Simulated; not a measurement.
# Ag vacancy in GdSi2Ag2, calculated

All numbers are calculated (PBEsol, collinear spin, no spin-orbit coupling; PAW set soft_2, 420 eV, k-mesh 4×4×2 shifted by half a step), not measured.

The relaxed host crystal (no gap at this level of theory):

```xyz
5
Lattice="-2.0628 2.0628 5.2990 2.0628 -2.0628 5.2990 2.0628 2.0628 -5.2990" Properties=species:S:1:pos:R:3 pbc="T T T"
Gd    0.0000    0.0000    0.0000
Ag    0.0000    2.0628    2.6495
Ag    2.0628    0.0000    2.6495
Si    0.0000    0.0000    4.1543
Si    0.0000    0.0000    6.4438
```

Supercell of 20 atoms, rows of the matrix [[-1,1,0],[-1,-1,-2],[-1,-1,0]] times the cell vectors; Ag vacancy at (0.750, 0.250, 0.500) in fractions of the cell above. Atoms are relaxed at the host's cell, from a start shaken by 0.05 Å near the defect. The cell loses 1 of its 8 Ag, so this is a heavily defective crystal.

Problem. How does the lattice relax around the defect?

Solution. Distances from the empty Ag site (Å), by shell of the perfect crystal:

| shell | perfect crystal | relaxed, charge 0 |
| --- | --- | --- |
| 4 Si | 2.55 | 2.42 |

```
charge  moment of the cell (μB)  gap of the cell on the mesh (eV)
     0                    27.81                              0.00
```

At charge 0 the unpaired electrons sit on atoms with moments (μB): 4 Gd of 6.94.

Formation energy of the neutral defect: 1.14 eV, taking atoms from and to the elements' standard states (no corrections for gases), so it belongs to those chemical potentials alone.

Caveats: Gd without a U keeps its half-filled shell, but its 4f levels lie too near the Fermi level; open f or d shells may hold a state above the lowest; small supercell, so energies and levels can be off by tenths of an eV; one random start near the defect, so other minima are possible.

Wall-clock times, where recorded: PBEsol single point (20 atoms), 4.1 s; PBEsol cell relaxation (2 runs, 5 atoms), 8.5 to 18 s each; PBEsol relaxation (19 atoms), 1.8 min. They ran on 8 threads of Intel Xeon 6975P-C (Granite Rapids). Launch command: `dft run input.yaml --threads 8 --pin off --max-ram 14336MiB --backend cpu --events-out ev --progress --plain --runs-dir out`. The times give a sense of scale, and aren't a controlled comparison. The machines were shared with other jobs. The program was a development build.
